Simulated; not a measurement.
Crystal: Os, fcc type, 1 atom in the cell.

Theory: development build, r²SCAN, all-electron LAPW, scalar-relativistic with a first-order correction to Dirac's equation for the inner shells Os 4p, Os 4d and those below them, point nucleus.

k-mesh 15×15×15 Γ-centred; Fermi–Dirac smearing of 0.1 eV; no spin polarisation; no spin–orbit coupling.

The fit to the energies gives V₀ = 14.071 Å³/atom (a₀ = 3.832 Å), B₀ = 417 GPa, B₀′ = 4.77.

Problem. What pressure does the program print at V = 14.488 Å³/atom, and how far above the lowest computed point (V = 14.058 Å³/atom) does the energy lie?

Solution. -11.38 GPa and 15.23 meV/atom. All points:

| V (Å³/atom) | a (Å) | E − E(min) (meV/atom) | P (GPa) |
| --- | --- | --- | --- |
| 13.197 | 3.7513 | 79.92 | 31.15 |
| 13.628 | 3.7916 | 19.35 | 14.43 |
| 14.058 | 3.8311 | 0.00 | 0.39 |
| 14.488 | 3.8698 | 15.23 | -11.38 |
| 14.919 | 3.9078 | 59.41 | -21.24 |

This cubic structure is a model: it isn't the usual form of the substance at ambient conditions, and such phases are metastable or hypothetical. The k-mesh is modest, so these values aren't fully converged in k.
